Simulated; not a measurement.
The calculation used DFT PBE, scalar-relativistic, plane waves, PAW. Settings: cutoff 420 eV, Γ-centred meshes spaced at most about 0.3 Å⁻¹, and about 0.25 Å⁻¹ or finer for metals (2π included), Gaussian smearing. No spin polarisation.

Temperature and zero-point effects are left out.

Compare these two cells of ScTi₃N₃, each relaxed at this level.

A.

```
Sc Ti N
1.0
     3.01289    0.00000    0.00000
     0.00000    3.01289    0.00000
     0.00000    0.00000    8.78809
Sc Ti N
1 3 3
Direct
  0.00000 0.00000 0.50000
  0.00000 0.00000 0.00000
  0.50000 0.50000 0.22865
  0.50000 0.50000 0.77135
  0.50000 0.50000 0.00000
  0.00000 0.00000 0.24983
  0.00000 0.00000 0.75017
```

B.

```
Sc Ti N
1.0
     4.35191    0.00000    0.00000
     0.00000    4.35191    0.00000
     0.00000    0.00000    4.18977
Sc Ti N
1 3 3
Direct
  0.00000 0.00000 0.00000
  0.50000 0.50000 0.00000
  0.00000 0.50000 0.50000
  0.50000 0.00000 0.50000
  0.00000 0.50000 0.00000
  0.50000 0.00000 0.00000
  0.50000 0.50000 0.50000
```

Question: Which would you expect to be lower, and how large is the difference?

Answer: A is lower, by 39 meV/atom. A has space group P4/mmm (No. 123), 11.4 Å³/atom and no gap on its mesh; B has space group P4/mmm (No. 123), 11.3 Å³/atom and no gap. Counting N atoms around Sc and Ti (those within 1.25 times the shortest such distance or 1.15 times the sum of covalent radii, 1.27 where that leaves under three; a slash parts the counts of unlike sites), A has Sc 2, Ti 5/6 and B has Sc 4, Ti 4/6. Both come from invented guesses. The lowest form computed isn't among them: it has space group P4/mmm (No. 123), 11.4 Å³/atom and lies 22 meV/atom below the best shown.

Cells relaxed within their symmetry can be saddle points. Some candidate types were left out of the draw beforehand, so a known form may be missing.
